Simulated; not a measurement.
LaF3: energy above given cell and pressure against volume ratio

Results calculated with an electronic-structure code, not measured. Plane-wave density functional theory, PAW datasets, Gaussian smearing 0.05 eV: equation of state, the given zero-pressure cell scaled in volume with shape and atoms relaxed.

The cell before it is scaled or strained (space group P6_3/mmc, No. 194):
```
CELL_PARAMETERS angstrom
4.12930 0.00000 0.00000
-2.06460 3.57600 0.00000
0.00000 0.00000 7.28670
ATOMIC_POSITIONS crystal
La 0.33330 0.66670 0.25000
La 0.66670 0.33330 0.75000
F 0.00000 0.00000 0.25000
F 0.00000 0.00000 0.75000
F 0.33330 0.66670 0.57980
F 0.66670 0.33330 0.07980
F 0.66670 0.33330 0.42020
F 0.33330 0.66670 0.92020
```

Settings of every row: functional PBEsol; exact exchange fraction 0; fraction rule fixed; exchange screening 0 Å⁻¹; dispersion none; spin treatment none; moment partition spheres; spin axis none; wave cutoff 420 eV; k mesh 6x6x4.

Atom hubbard u: 0 on all atoms.

Limits: no spin-orbit coupling, which matters for these elements.

```csv
row,volume ratio,V (Å³/atom),energy above given cell (meV per atom),pressure (GPa)
1,0.96,12.912,8.82,5.48
2,0.98,13.181,2.11,2.58
3,1,13.45,0,0.01
4,1.02,13.719,?,?
5,1.04,13.988,7.53,-4.33
```

Question: what energy above given cell and pressure should row 4 give?

Worked fit of energy above given cell. Take u = (V_r/V)^(2/3) − 1 with V_r = 13.316 Å³ an atom, which is twice the finite (Eulerian) strain; such expansions in the strain, on which the Birch-Murnaghan equation of state is built, carry the rest volume and the bulk modulus. The shown rows have u = 0.02075, 0.00682, -0.00665, -0.03229. Least squares give energy above given cell = 0.517 + 158.3 × u + 11632.3 × u² meV per atom; a straight line predicts inner rows, each left out in turn, worse (root mean square 5.1 against 0.056 meV per atom). The rows lie off it by 0.01, -0.03, 0.02, 0.00. Its lowest point lies at u = -0.0068, or V = 13.45 Å³ an atom, and the curvature there gives the bulk modulus with shape and atoms relaxed, B = (4/9)(1 + u)² E″(u)/V = 121 GPa. The withheld row has u = -0.01968, so the fit gives 0.517 + 158.3 × (-0.01968) + 11632.3 × (-0.01968)² = 1.91 meV per atom.

The calculation gave 1.93 meV per atom. The fit lies 0.02 meV per atom (1 % of the value, 0.23 % of the column's range) below it; its largest miss of a shown row is 0.03 meV per atom.

Worked fit of pressure. Take u = (V_r/V)^(2/3) − 1 with V_r = 13.316 Å³ an atom, which is twice the finite (Eulerian) strain; such expansions in the strain, on which the Birch-Murnaghan equation of state is built, carry the rest volume and the bulk modulus. The shown rows have u = 0.02075, 0.00682, -0.00665, -0.03229. Least squares give pressure = 1.253 + 191.57 × u + 578.9 × u² GPa; a straight line predicts inner rows, each left out in turn, worse (root mean square 0.25 against 0.013 GPa). The rows lie off it by 0.00, -0.01, 0.01, 0.00. The pressure vanishes at u = -0.0067, or V = 13.45 Å³ an atom, and there the bulk modulus with shape and atoms relaxed is B = −V dP/dV = (2/3)(1 + u) dP/du = 122 GPa. The withheld row has u = -0.01968, so the fit gives 1.253 + 191.57 × (-0.01968) + 578.9 × (-0.01968)² = -2.29 GPa.

The calculation gave -2.29 GPa. The fit meets it to the printed digit.

Time and hardware: 5 of the runs behind this (PBEsol fixed-volume relaxation; inputs of 8 atoms) took 2.1 to 4 s of wall time each (median 3.9 s), on 8 threads of Arm Neoverse V1. Launch command: `dft run input.yaml --threads 8 --pin off --max-ram 12288MiB --backend cpu --events-out ev --progress --plain --runs-dir out`. The hosts were shared, and the program was a development build.
